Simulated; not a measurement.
# LuTe (zincblende): exact exchange against the cheap answer (a further series)

The task here is to estimate one member of a computed series from the others.

Computed with an electronic-structure code (DFT at several levels, plane waves, PAW, unless a step's input says otherwise).

2 further runs of the same task are left out: 2 set aside as unsound or not needed.

## The starting structure

Symmetry: F-43m, No. 216, cubic system. The conventional cell has a = 6.727 Å, b = 6.727 Å, c = 6.727 Å, α = 90.00°, β = 90.00°, γ = 90.00°. Around Lu (site symmetry -43m) lie 4 Te at 2.91 Å. Te (site symmetry -43m) has 4 Lu at 2.91 Å as nearest neighbours.

As a file:

```cif
data_structure
_symmetry_space_group_name_H-M 'P 1'
_symmetry_Int_Tables_number 1
_cell_length_a 4.7568
_cell_length_b 4.7568
_cell_length_c 4.7568
_cell_angle_alpha 60.000
_cell_angle_beta 60.000
_cell_angle_gamma 60.000
_cell_volume 76.11
loop_
_atom_site_label
_atom_site_type_symbol
_atom_site_fract_x
_atom_site_fract_y
_atom_site_fract_z
_atom_site_occupancy
Lu1 Lu 0.00000 0.00000 0.00000 1
Te1 Te 0.25000 0.25000 0.25000 1
```

An earlier run at PBE left this cell at 38.054 Å³/atom and -0.03 GPa (6×6×6 mesh), no gap.

The cell stays fixed from here on.

Levels to run, all on a 6×6×6 mesh: HSE06 form (screening 0.1 Å⁻¹); HSE06 form (screening 0.6 Å⁻¹); HSE06 form (fraction 0.1). Hardware: 4 threads of Intel Xeon Platinum 8375C at 2.90GHz (Ice Lake), shared host.

An earlier series ran PBE on this mesh: volume 38.054 Å³/atom, pressure -0.03 GPa, no gap.

Set-up of the first run:

input.yaml reads:

```yaml
crystal:
  lattice:
    - [0.0, 3.3635695194, 3.3635695194]
    - [3.3635695194, 0.0, 3.3635695194]
    - [3.3635695194, 3.3635695194, 0.0]
  atoms:
    - { symbol: Lu, position: [0.0, 0.0, 0.0] }
    - { symbol: Te, position: [0.25, 0.25, 0.25] }
basis:
  ecutwfc: 420
  ecutrho_ratio: 4
kpoints:
  mp_grid: { grid: [6, 6, 6] }
hamiltonian:
  xc: { preset: hse06, exx: { coeff: 0.25, omega: 0.1 } }
scf:
  occupations: { method: gaussian, width: 0.05 }
  n_extra_bands: 9
output:
  forces: true
  stress: true
  eigenvalues: true
  populations: true
  hubbard: { sites: [{ species: Lu, l: f }] }
  dos: { projected: true, de: 0.02 }
```

Started as:

```sh
dft run input.yaml --threads 4 --pin off --max-ram 6144MiB --backend cpu --events-out ev --progress --plain --runs-dir out
```

Among the steps run: HSE06 form (screening 0.1 Å⁻¹); HSE06 form (screening 0.6 Å⁻¹); HSE06 form (fraction 0.1).

One table of the session follows, with a row left open; its other results are not shown here.

It belongs to the step «The sweep». 

| level | pressure (GPa) |
| --- | --- |
| PBE (earlier series) | 0.0 |
| HSE06 form (screening 0.1 Å⁻¹) | -0.4 |
| HSE06 form (screening 0.6 Å⁻¹) | 0.0 |
| HSE06 form (fraction 0.1) | ? |

**Question.** Estimate the row for HSE06 form (fraction 0.1).

As computed: pressure (GPa): -0.1. In the column «pressure (GPa)» it lies between HSE06 form (screening 0.1 Å⁻¹) (-0.4) and PBE (earlier series) (0.0).

Caveats from the session: «metal» means no gap on the mesh; bands that overlap can still move apart without opening one. Gaps are over this coarse mesh alone, and total energies of different levels can't be compared. The program warned that the SCF threshold is loose for the stress of this hybrid run. For a metal under a hybrid functional this mesh is coarse. Warnings in the runs' records: stress scf threshold loose, filled band counts differ across k points, stress exchange threshold loose.

Time and hardware: 5 timed runs behind this (inputs of 2 atoms) needed 0.78 to 30 s of wall time each (median 25 s), on 4 threads of Intel Xeon Platinum 8375C (Ice Lake). The machines were shared with other jobs. The program was a development build.
